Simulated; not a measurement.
# What a trial cell of BaSn₅ relaxes into

The calculation used an electronic-structure code, DFT PBE, scalar-relativistic, plane waves, PAW. Cutoff 420 eV, Γ-centred k mesh, Gaussian smearing, no spin polarisation in the final step.

BaSn₅ was placed on the sites of a reported Be5Au cell (F-43m, No. 216), with Ba in place of Au, Sn in place of Be, at a guessed volume.

```
CELL_PARAMETERS angstrom
0.00000 4.48862 4.48862
4.48862 0.00000 4.48862
4.48862 4.48862 0.00000
ATOMIC_POSITIONS crystal
Ba 0.00000 0.00000 0.00000
Sn 0.37500 0.87500 0.37500
Sn 0.37500 0.37500 0.87500
Sn 0.37500 0.37500 0.37500
Sn 0.87500 0.37500 0.37500
Sn 0.75000 0.75000 0.75000
```

Cell and atoms relax at zero pressure; the relaxation can't lower the symmetry of the start.

The zero of energy is the elements' standard structures at the same level; no fitted shifts are applied.

(1) What does it relax into?

(2) What are its volume, energy, density and gap?

Answers

(1) It keeps F-43m (No. 216). Conventional cell: a = 9.066 Å. Ba is coordinated by 16 Sn at 3.76–3.93 Å; Sn on Wyckoff site e (4 atoms of the primitive cell) is coordinated by 6 Sn at 3.17–3.24 Å, 3 Sn at 3.76 Å and 3 Ba at 3.76 Å; Sn on Wyckoff site d (1 atom of the primitive cell) is coordinated by 12 Sn at 3.76 Å and 4 Ba at 3.93 Å.

Space group F-43m (No. 216). a = 9.066 Å, b = 9.066 Å, c = 9.066 Å, α = 90.00°, β = 90.00°, γ = 90.00°
```json
{"atom": "Ba", "site": "4a", "symmetry": "-43m", "x": "0.0000", "y": "0.0000", "z": "0.0000"}
{"atom": "Sn", "site": "16e", "symmetry": ".3m", "x": "0.6236", "y": "0.1236", "z": "0.8764"}
{"atom": "Sn", "site": "4d", "symmetry": "-43m", "x": "0.2500", "y": "0.2500", "z": "0.7500"}
```

(2) The volume per atom is 31.05 Å³. The density is 6.51 g/cm³, the energy over the elements is -0.21 eV/atom and the gap on the 8×8×8 mesh is 0 eV (a metal).

The final run used a 8×8×8 mesh on its 6-atom cell and 0.10 eV smearing. The k mesh leaves about 4 meV/atom of noise in metals. A structure relaxed within its symmetry needn't be a true minimum. The steps took of the order of 110 core-seconds in all.

Cost: 2 runs of about 1.8 core-minutes in all, on Intel Xeon Platinum 8259CL (Skylake/Cascade Lake) (shared hosts).